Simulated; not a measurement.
Theory: DFT PBE, scalar-relativistic, plane waves, PAW. All cells share a 420 eV cutoff and Γ-centred k meshes spaced about 0.3 Å⁻¹ or finer (0.25 for metals, 2π included). No spin polarisation.

These are static total energies at zero pressure.

Two relaxed structures of NaAl₂O₃:

A.

```xyz
12
Lattice="2.5293 -4.3806 0.0000 2.5293 4.3806 0.0000 -1.6998 0.0000 5.6528" Properties=species:S:1:pos:R:3 pbc="T T T"
Na    2.5293    2.9211    0.0000
Na    2.5293   -2.9211    0.0000
Al   -0.8499    0.0000    2.8264
Al    1.6794    1.4584    2.8264
Al    1.6794   -1.4584    2.8264
Al    2.5293    0.0000    0.0000
O     3.3670    1.4641    1.8261
O    -0.0083    1.4641    3.8267
O     3.3670   -1.4641    1.8261
O    -0.0083   -1.4641    3.8267
O     0.8318    0.0000    1.8297
O     2.5269    0.0000    3.8231
```

B.

```xyz
6
Lattice="2.9290 0.0000 0.0000 -1.4645 2.5366 0.0000 0.0000 0.0000 11.8265" Properties=species:S:1:pos:R:3 pbc="T T T"
Na    0.0000    0.0000    0.0000
Al    0.0000    1.6910    7.2844
Al    1.4645    0.8455    4.5421
O     0.0000    0.0000    5.9132
O     0.0000    1.6910    3.8646
O     1.4645    0.8455    7.9619
```

Question: Which would you expect to be lower, and how large is the difference?

Answer: B is lower, by 14 meV/atom. A has Na and Al ordered on rock salt sites, space group C2/m (No. 12), 10.4 Å³/atom and a gap of 1.60 eV on its mesh; B has space group P-3m1 (No. 164), 14.6 Å³/atom and no gap. Counting O atoms around Al and Na (those within 1.25 times the shortest such distance or 1.15 times the sum of covalent radii, 1.27 where that leaves under three; a plus sign parts nearer from farther groups; the shortest distance is added where it exceeds 1.18 times the sum of covalent radii; a slash parts the counts of unlike sites), A has Na 6, Al 6/6 from 2.5 Å and B has Na 6+6 from 4.2 Å, Al 3+3. In A, around Na lie 6 O at 2.48–2.49 Å, 3 Na at 2.92 Å and 3 Al at 2.92 Å; Al on a site of symmetry 2/m has 6 O at 1.95–1.96 Å; O on a site of symmetry 1 is surrounded by 3 Al at 1.96 Å, 2 Na at 2.48–2.49 Å and 1 Al at 2.49 Å; 3 more sites not described. In B, Na is surrounded by 6 Na at 2.93 Å; around Al lie 3 O at 1.82 Å and 3 O at 2.18 Å; O on a site of symmetry -3m is surrounded by 6 Al at 2.18 Å; 1 more site not described. Both come from trial cells of a structure search, whose lowest cell (P1, 15.6 Å³/atom) lies 112 meV/atom below the lower of the two.

For metals, differences of a few meV/atom aren't resolved. Weakly bound directions are ill-defined at this level, which has no dispersion term (P-3m1), and this can change margins and order among such cells. Kohn–Sham gaps at this level usually fall short of measured ones. In P-3m1 an odd number of electrons in the primitive cell allows no gap without spin; a larger cell or a magnetic state could open one. Trial moments fell under 0.15 μB along the way in P-3m1; another start might hold them. With atoms moved at random, A went lower on a coarse mesh, which no converged run confirmed. With atoms moved at random, B (by 112 meV/atom) fell into a lower structure. Some candidate types were left out of the draw beforehand, so a known form may be missing.

Wall time of the runs, where recorded: PBE single point (2 runs, 6 atoms), 3.5 to 4.8 s each; PBE cell relaxation (3 runs, 6 to 12 atoms), 23 s to 10 min each. They ran on one thread of Intel Xeon 6975P-C (Granite Rapids). Launch command: `dft run input.yaml --threads 1 --pin off --max-ram 2560MiB --backend cpu --events-out ev --progress --plain --runs-dir out`. This isn't a like-for-like benchmark. The hosts were shared, and the program was a development build.
